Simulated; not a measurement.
Input, command and steps of a relaxation.

```yaml
crystal:
  lattice:
    - [4.9753295008, 0.0, 0.0]
    - [0.0, 4.9753295008, 0.0]
    - [0.0, 0.0, 7.162559669]
  atoms:
    - { symbol: Nb, position: [0.0, 0.0, 0.0] }
    - { symbol: Nb, position: [0.5, 0.5, 0.5] }
    - { symbol: Te, position: [0.0, 0.5, 0.203] }
    - { symbol: Te, position: [0.0, 0.5, 0.703] }
    - { symbol: Te, position: [0.5, 0.0, 0.297] }
    - { symbol: Te, position: [0.5, 0.0, 0.797] }
basis:
  ecutwfc: 420
kpoints:
  mp_grid: { grid: [4, 4, 4] }
hamiltonian:
  xc: pbe
scf:
  occupations: { method: gaussian, width: 0.1 }
  lower_state_search: "off"
output:
  forces: true
  stress: true
  eigenvalues: true
relax:
  adjacent_minimum: "off"
  f_tol: 0.04
  max_steps: 70
  cell: { stress_tol: 0.4 }
```

```bash
dft run input.yaml --threads 1 --pin off --max-ram 2560MiB --backend cpu --events-out ev --progress --plain --runs-dir out
```

All numbers below come from an electronic-structure code, DFT PBE, scalar-relativistic, plane waves, PAW.

Of 5 frames 5 are shown, positions in Å and forces in eV/Å; the SCF threshold varies from step to step. Steps run on the plane waves of an earlier cell, with a Pulay correction in the pressure. The basis is chosen afresh for the last frame, the zero of the energies, and at times for earlier ones too; energy and pressure step there, also at an unchanged geometry.

```xyz
6
Lattice="4.9753 0.0000 0.0000 0.0000 4.9753 0.0000 0.0000 0.0000 7.1626" Properties=species:S:1:pos:R:3:forces:R:3 pbc="T T T" step=1 free_energy_over_end_meV_per_atom=36.60 pressure_GPa=-4.61
Nb    0.0000    0.0000    0.0000    0.0000    0.0000    0.0000
Nb    2.4877    2.4877    3.5813    0.0000    0.0000    0.0000
Te    0.0000    2.4877    1.4540    0.0000    0.0000    0.0437
Te    0.0000    2.4877    5.0353    0.0000    0.0000    0.0437
Te    2.4877    0.0000    2.1273    0.0000    0.0000   -0.0437
Te    2.4877    0.0000    5.7086    0.0000    0.0000   -0.0437
6
Lattice="4.7329 0.0000 0.0000 0.0000 4.7329 0.0000 0.0000 0.0000 6.9604" Properties=species:S:1:pos:R:3:forces:R:3 pbc="T T T" step=2 free_energy_over_end_meV_per_atom=17.94 pressure_GPa=4.47
Nb    0.0000    0.0000    0.0000    0.0000    0.0000    0.0000
Nb    2.3665    2.3665    3.4802    0.0000    0.0000    0.0000
Te    0.0000    2.3665    1.4606    0.0000    0.0000    0.1382
Te    0.0000    2.3665    4.9407    0.0000    0.0000    0.1382
Te    2.3665    0.0000    2.0196    0.0000    0.0000   -0.1382
Te    2.3665    0.0000    5.4998    0.0000    0.0000   -0.1382
6
Lattice="4.8324 0.0000 0.0000 0.0000 4.8324 0.0000 0.0000 0.0000 7.0840" Properties=species:S:1:pos:R:3:forces:R:3 pbc="T T T" step=3 free_energy_over_end_meV_per_atom=0.15 pressure_GPa=-0.54
Nb    0.0000    0.0000    0.0000    0.0000    0.0000    0.0000
Nb    2.4162    2.4162    3.5420    0.0000    0.0000    0.0000
Te    0.0000    2.4162    1.4823    0.0000    0.0000    0.0238
Te    0.0000    2.4162    5.0243    0.0000    0.0000    0.0238
Te    2.4162    0.0000    2.0597    0.0000    0.0000   -0.0238
Te    2.4162    0.0000    5.6017    0.0000    0.0000   -0.0238
6
Lattice="4.8221 0.0000 0.0000 0.0000 4.8221 0.0000 0.0000 0.0000 7.0631" Properties=species:S:1:pos:R:3:forces:R:3 pbc="T T T" step=4 free_energy_over_end_meV_per_atom=-0.33 pressure_GPa=-0.05
Nb    0.0000    0.0000    0.0000    0.0000    0.0000    0.0000
Nb    2.4111    2.4111    3.5316    0.0000    0.0000    0.0000
Te    0.0000    2.4111    1.4844    0.0000    0.0000    0.0150
Te    0.0000    2.4111    5.0160    0.0000    0.0000    0.0150
Te    2.4111    0.0000    2.0471    0.0000    0.0000   -0.0150
Te    2.4111    0.0000    5.5787    0.0000    0.0000   -0.0150
6
Lattice="4.8221 0.0000 0.0000 0.0000 4.8221 0.0000 0.0000 0.0000 7.0631" Properties=species:S:1:pos:R:3:forces:R:3 pbc="T T T" step=5 free_energy_over_end_meV_per_atom=0.00 pressure_GPa=-0.05
Nb    0.0000    0.0000    0.0000    0.0000    0.0000    0.0000
Nb    2.4111    2.4111    3.5316    0.0000    0.0000    0.0000
Te    0.0000    2.4111    1.4844    0.0000    0.0000    0.0151
Te    0.0000    2.4111    5.0160    0.0000    0.0000    0.0151
Te    2.4111    0.0000    2.0471    0.0000    0.0000   -0.0151
Te    2.4111    0.0000    5.5787    0.0000    0.0000   -0.0151
```

The start puts this composition into another compound's structure type, which needn't suit it. At the end the space group is P4_2/nmc (tolerance 0.05 Å).

The run took 56 s on 1 thread of Arm Neoverse V2 (shared host), peak memory 0.47 GiB.

The k mesh is coarse.